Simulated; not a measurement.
Theory: DFT PBE, scalar-relativistic, plane waves, PAW. All cells share a 420 eV cutoff and Γ-centred k meshes spaced at most about 0.3 Å⁻¹ (about 0.25 or finer for metals, 2π included). No spin polarisation.

These are static total energies at zero pressure.

Two forms of BaSb₃F were relaxed alike.

1.

```yaml
crystal:
  lattice:
    - [5.15818, 0.00000, 0.00000]
    - [0.00000, 5.15818, 0.00000]
    - [0.00000, 0.00000, 5.15818]
  atoms:
    - { symbol: Ba, position: [0.00000, 0.00000, 0.00000] }
    - { symbol: Sb, position: [0.00000, 0.50000, 0.50000] }
    - { symbol: Sb, position: [0.50000, 0.00000, 0.50000] }
    - { symbol: Sb, position: [0.50000, 0.50000, 0.00000] }
    - { symbol: F, position: [0.50000, 0.50000, 0.50000] }
```

2.

```yaml
crystal:
  lattice:
    - [-2.12831, 2.12831, 8.40319]
    - [2.12831, -2.12831, 8.40319]
    - [2.12831, 2.12831, -8.40319]
  atoms:
    - { symbol: Ba, position: [0.05537, 0.05537, 0.00000] }
    - { symbol: Sb, position: [0.74785, 0.24785, 0.50000] }
    - { symbol: Sb, position: [0.24785, 0.74785, 0.50000] }
    - { symbol: Sb, position: [0.38488, 0.38488, 0.00000] }
    - { symbol: F, position: [0.56277, 0.56277, 0.00000] }
```

Problem. Which is lower in energy, and by how much?

Solution. Cell 2 is lower, by 235 meV/atom. Cell 1 has the antiperovskite type, space group Pm-3m (No. 221), 27.4 Å³/atom and no gap on its mesh; cell 2 has space group I4mm (No. 107), 30.5 Å³/atom and no gap. The shortest distance is 2.58 Å (Sb–F) in cell 1 and 2.99 Å (Sb–F) in cell 2. Cell 2 holds Sb–Sb nets (shortest 3.01 Å); in cell 1 the shortest Sb–Sb distance is 3.65 Å. The lower one is the more open, so pressure narrows the difference. In cell 1, Ba has 12 Sb at 3.65 Å; around Sb lie 2 F at 2.58 Å, 4 Ba at 3.65 Å and 8 Sb at 3.65 Å; F is surrounded by 6 Sb at 2.58 Å. In cell 2, around Ba lie 4 F at 3.01 Å and 4 Sb at 3.87 Å; Sb on a site of symmetry 2mm is surrounded by 6 Sb at 3.01–3.14 Å, 2 F at 3.77 Å and 2 Ba at 3.87 Å; F has 1 Sb at 2.99 Å and 4 Ba at 3.01 Å; 1 more site not described. Both come from invented guesses.

Spin–orbit coupling, which can matter for Sb, is left out. Cells relaxed within their symmetry can be saddle points.
